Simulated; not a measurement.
input.yaml

```yaml
crystal:
  lattice:
    - [2.5842437664, 0.0, 0.0]
    - [0.0, 2.5842437664, 0.0]
    - [0.0, 0.0, 2.5842437664]
  atoms:
    - { symbol: Rh, position: [0.0, 0.0, 0.0] }
hamiltonian:
  xc: blyp
  pseudopotentials:
    kind: paw
    paw:
      Rh: "pseudopotentials/Rh.paw"
basis:
  ecutwfc: 420
  fft_grid_basis: typed
kpoints:
  mp_grid: { grid: [20, 20, 20], shift: [0, 0, 0] }
magnetization:
  spin_polarized: false
scf:
  occupations: { method: fermi_dirac, width: 0.1 }
output:
  write_density: true
  write_potential: true
  elf: true
  volumetric_format: npy
```

Output

```
Engine: dft, x86_64-unknown-linux-gnu
Pseudopotentials: kind: paw
Pseudopotential: Rh, paw, valence charge 17, recommended cutoff 420 eV (normal) 
Functional definition: BLYP
  parameter beta = 0.0042
  parameter a = 0.04918
  parameter b = 0.132
  parameter c = 0.2533
  parameter d = 0.349
  exchange = b88_x(beta = beta)
  correlation = lyp_c(a = a, b = b, c = c, d = d)
Crystal: 1 atoms, lattice volume = 17.258 Å³
Basis set: ecut = 420 eV, 341 PW (Γ), exchange–correlation on 36×36×36 points (8 copies of the dense FFT grid, shifted against one another)
Bands: 13, of which v1, the nominal top of the filled ones, is band 9 counted from 1 (8 counted from 0)
Symmetry: 48 space group operations
Space group: Pm-3m (ITA 221), of the structure as read, at distance tolerance 2.6e-5 Å
k-points: 286 of 8000
Non-local potential: Rh, projectors of the file, l = 0: 3, l = 1: 2, l = 2: 2, l = 3: 1
PAW form: soft (Blöchl's): semilocal exchange-correlation on the pseudo side does not see the compensation charge
PAW frozen core: Rh, regenerated for the run's functional, and the local potential with it (the file was generated under x = pbe(κ = 0.804, μ = 0.2195149727645171), c = pbe(β = 0.06672455060314922))
PAW one-centre angular grid: Rh, 590 points (default); XC on 64 Gauss nodes
Initial density: superposition of atomic densities (neutral atoms: chi_scale 0, normalization atom), corrected by the library's trained network
Initial wavefunctions: pseudopotential atomic-orbital guess
Functional: x = b88, c = lyp
SCF iter   1: F=—  HF=-6416.594462 eV  |F-HF|=—  |Δ(HF+E_count)|=         —  Δρ=1.67e-2  dr2=5.34e-2  ethr=1.77e-3  ⟨swp⟩=4.8  Hψ=19961  notcnv=0
SCF iter   2: F=—  HF=-6416.583061 eV  |F-HF|=—  |Δ(HF+E_count)|=   1.14e-2  Δρ=6.40e-3  dr2=8.03e-3  ethr=3.14e-4  ⟨swp⟩=1.7  Hψ=6355  notcnv=0
SCF iter   3: F=—  HF=-6416.581882 eV  |F-HF|=—  |Δ(HF+E_count)|=   1.18e-3  Δρ=1.73e-3  dr2=2.78e-4  ethr=4.73e-5  ⟨swp⟩=2.2  Hψ=4652  notcnv=0
SCF iter   4: F=—  HF=-6416.582025 eV  |F-HF|=—  |Δ(HF+E_count)|=   1.43e-4  Δρ=1.94e-4  dr2=3.27e-6  ethr=1.64e-6  ⟨swp⟩=2.1  Hψ=5902  notcnv=0
SCF iter   5: F=—  HF=-6416.582067 eV  |F-HF|=—  |Δ(HF+E_count)|=   4.23e-5  Δρ=2.34e-5  dr2=9.25e-8  ethr=1.93e-8  ⟨swp⟩=2.6  Hψ=5940  notcnv=0
SCF iter   6: F=-6416.582067 eV  HF=-6416.582067 eV  |F-HF|=9.82e-11  |Δ(HF+E_count)|=   1.43e-8  Δρ=2.06e-6  dr2=5.90e-10  ethr=5.44e-10  ⟨swp⟩=1.0  Hψ=10312  notcnv=0
SCF 1 converged in 6 iterations: F = -6416.582067 eV  dr2 = 5.90e-10
SCF converged after 6 iterations
Free energy (F): -6416.582067 eV
Harris-Foulkes:  -6416.582067 eV  (|F-HF|=9.82e-11)
Internal energy: -6416.519580 eV  (E = F + TS)
E sigma→0 (E₀):  -6416.550824 eV
Entropy (-TS):   -0.062487 eV (-62.487 meV/atom)
Fermi energy:    17.188220 eV
--- Per-component energies (eV) ---
  E_band       = -162.413645
  E_kinetic    = 572.948118
  E_local      = -1929.477626  (includes V_loc(G=0)·N_el)
  E_nonlocal   = 357.319557
  E_hartree    = 690.434445
  E_xc         = -217.649662
  E_vxc        = -272.276782  (∫ρ·V_xc dr)
  E_paw        = -3605.683956  (= ΣΔE_a)
  E_vpaw       = -271.795482  (= ΣTr[D̂ρ^β])
  E_aug_tail   = 0.000838  (compensation charges beyond the density's cutoff)
  E_ewald      = -2284.499366
  E_core_change = 0.088071  (= ΣΔE_core)
  E_smearing   = -0.062487  (= −TS)
  E_closure    = 0.000000  (closes the sum)
  Σ components = -6416.582067   (vs F -6416.582067, Δ=0.00e0)
--- Band table (eV; the first three rows and the last of 286) ---
  k-point 0: bands = ["-61.0839", "-28.6608", "-28.6608", "-28.6608", "10.9743", "12.5327", "12.5327", "17.8496", "17.8496", "17.8496", "33.5535", "33.5535", "33.5535"]
  k-point 1: bands = ["-61.0823", "-28.6755", "-28.6596", "-28.6596", "11.0433", "12.5455", "12.5926", "17.7940", "17.7940", "17.8539", "33.0630", "33.6714", "33.6714"]
  k-point 2: bands = ["-61.0779", "-28.7180", "-28.6561", "-28.6561", "11.2383", "12.5829", "12.7785", "17.6361", "17.6361", "17.8666", "31.9028", "34.0140", "34.0140"]
  k-point 285: bands = ["-60.8997", "-29.1085", "-29.1085", "-29.1085", "13.1807", "13.1807", "13.1807", "19.4046", "19.4046", "27.9629", "28.7085", "28.7085", "28.7085"]
```

Run time: the run behind this took 1.6 s of wall time on 2 threads (processor not recorded). The program was a development build.
